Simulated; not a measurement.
All numbers below come from DFT PBE, scalar-relativistic, plane waves, PAW. Cutoff 420 eV, Γ-centred meshes of about 0.25 Å⁻¹ or finer for metals and 0.3 Å⁻¹ for insulators (2π included), Gaussian smearing. No spin polarisation.

Temperature and zero-point effects are left out.

Compare these two cells of Ta2PbO3, each relaxed at this level.

A.

```yaml
crystal:
  lattice:
    - [3.64911, 0.00000, 0.00000]
    - [-1.82456, 3.16022, 0.00000]
    - [0.00000, 0.00000, 7.66946]
  atoms:
    - { symbol: Ta, position: [0.66667, 0.33333, 0.61659] }
    - { symbol: Ta, position: [0.33333, 0.66667, 0.38341] }
    - { symbol: Pb, position: [0.00000, 0.00000, 0.00000] }
    - { symbol: O, position: [0.66667, 0.33333, 0.33446] }
    - { symbol: O, position: [0.33333, 0.66667, 0.66554] }
    - { symbol: O, position: [0.00000, 0.00000, 0.50000] }
```

B.

```yaml
crystal:
  lattice:
    - [2.60564, -4.67332, 0.00000]
    - [2.60564, 4.67332, 0.00000]
    - [-1.82654, 0.00000, 7.24388]
  atoms:
    - { symbol: Ta, position: [0.00000, 0.00000, 0.50000] }
    - { symbol: Ta, position: [0.35644, 0.64357, 0.50000] }
    - { symbol: Ta, position: [0.64357, 0.35644, 0.50000] }
    - { symbol: Ta, position: [0.50000, 0.50000, 0.00000] }
    - { symbol: Pb, position: [0.83274, 0.16726, 0.00000] }
    - { symbol: Pb, position: [0.16726, 0.83274, 0.00000] }
    - { symbol: O, position: [0.28423, 0.93465, 0.35493] }
    - { symbol: O, position: [0.06535, 0.71577, 0.64507] }
    - { symbol: O, position: [0.71577, 0.06535, 0.64507] }
    - { symbol: O, position: [0.93465, 0.28423, 0.35493] }
    - { symbol: O, position: [0.59953, 0.59953, 0.29037] }
    - { symbol: O, position: [0.40047, 0.40047, 0.70963] }
```

Question: Which would you expect to be lower, and how large is the difference?

Answer: B is lower, by 40 meV/atom. A has space group P-3m1 (No. 164), 14.7 Å³/atom and no gap on its mesh; B has space group C2/m (No. 12), 14.7 Å³/atom and no gap. Counting O atoms around Pb and Ta (those within 1.25 times the shortest such distance or 1.15 times the sum of covalent radii; a plus sign parts nearer from farther groups; the shortest distance is added where it exceeds 1.18 times the sum of covalent radii; a slash parts the counts of unlike sites), A has Ta 7, Pb 6+2 from 3.3 Å and B has Ta 2/6, Pb 2 from 2.6 Å. Both come from trial cells of a structure search.

Spin–orbit coupling, which can matter for Pb and Ta, is left out. Trial moments fell under 0.15 μB along the way in P-3m1; another start might hold them. Cells relaxed within their symmetry can be saddle points.

Wall times, where recorded: PBE single point (2 runs, 6 atoms), 3.3 s each on one thread; PBE cell relaxation (2 runs, 6 to 12 atoms), 29 to 73 s each on 1 to 4 threads. They ran on AMD EPYC 9R45 (Zen 5) or Intel Xeon at 2.5 GHz (Skylake/Cascade Lake). Launch command of the longest: `dft run input.yaml --threads 4 --pin off --max-ram 10240MiB --backend cpu --events-out ev --progress --plain --runs-dir out`. This isn't a like-for-like benchmark. The hosts were shared with other jobs. The program was a development build.
